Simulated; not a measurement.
Method: DFT PBE, scalar-relativistic, plane waves, PAW. All cells share a 420 eV cutoff and Γ-centred k meshes spaced at most about 0.3 Å⁻¹ (about 0.25 or finer for metals, 2π included). Spin is collinear.

Temperature and zero-point effects are left out.

Two relaxed structures of CrIn2N2:

A. (parallel moments up to 2.0 μB, small opposite ones on other atoms)

```xyz
5
Lattice="3.0967 0.0000 0.0000 -1.5484 2.6819 0.0000 0.0000 0.0000 9.0006" Properties=species:S:1:pos:R:3 pbc="T T T"
In    1.5484    0.8940    2.7730
In    0.0000    1.7879    6.2276
Cr    0.0000    0.0000    0.0000
N     0.0000    1.7879    1.0471
N     1.5484    0.8940    7.9535
```

B. (parallel moments up to 1.9 μB, with smaller opposite ones on N)

```xyz
5
Lattice="-1.9407 1.9407 5.2284 1.9407 -1.9407 5.2284 1.9407 1.9407 -5.2284" Properties=species:S:1:pos:R:3 pbc="T T T"
In    0.0000    0.0000    3.6023
In    0.0000    0.0000    6.8545
Cr    0.0000    0.0000    0.0000
N     0.0000    1.9407    0.0000
N     1.9407    0.0000    0.0000
```

Question: Which form is favoured at zero pressure, and by what margin per atom?

Answer: A is lower, by 127 meV/atom. A has space group P-3m1 (No. 164), 15.0 Å³/atom and no gap on its mesh; B has space group I4/mmm (No. 139), 15.8 Å³/atom and no gap. Counting N atoms around Cr and In (those within 1.25 times the shortest such distance or 1.15 times the sum of covalent radii; the shortest distance is added where it is long for a bond), A has Cr 6, In 3 and B has Cr 4, In 4 from 2.5 Å. Even the lower one lies +0.18 eV/atom against the reference forms of the elements (uncorrected), so neither is stable at this level. In A, In has 3 N at 2.48 Å; around Cr lie 6 N at 2.07 Å; N is surrounded by 3 Cr at 2.07 Å and 3 In at 2.48 Å. In B, In is surrounded by 4 N at 2.53 Å; around Cr lie 4 N at 1.94 Å; N has 2 Cr at 1.94 Å and 4 In at 2.53 Å. Both come from invented guesses.

Weakly bound directions are ill-defined at this level, which has no dispersion term (P-3m1), and this can change margins and order among such cells. The magnetic state reached may not be the lowest. Cells relaxed within their symmetry can be saddle points. Some types were kept out of the candidates beforehand, so the set may lack a known form.
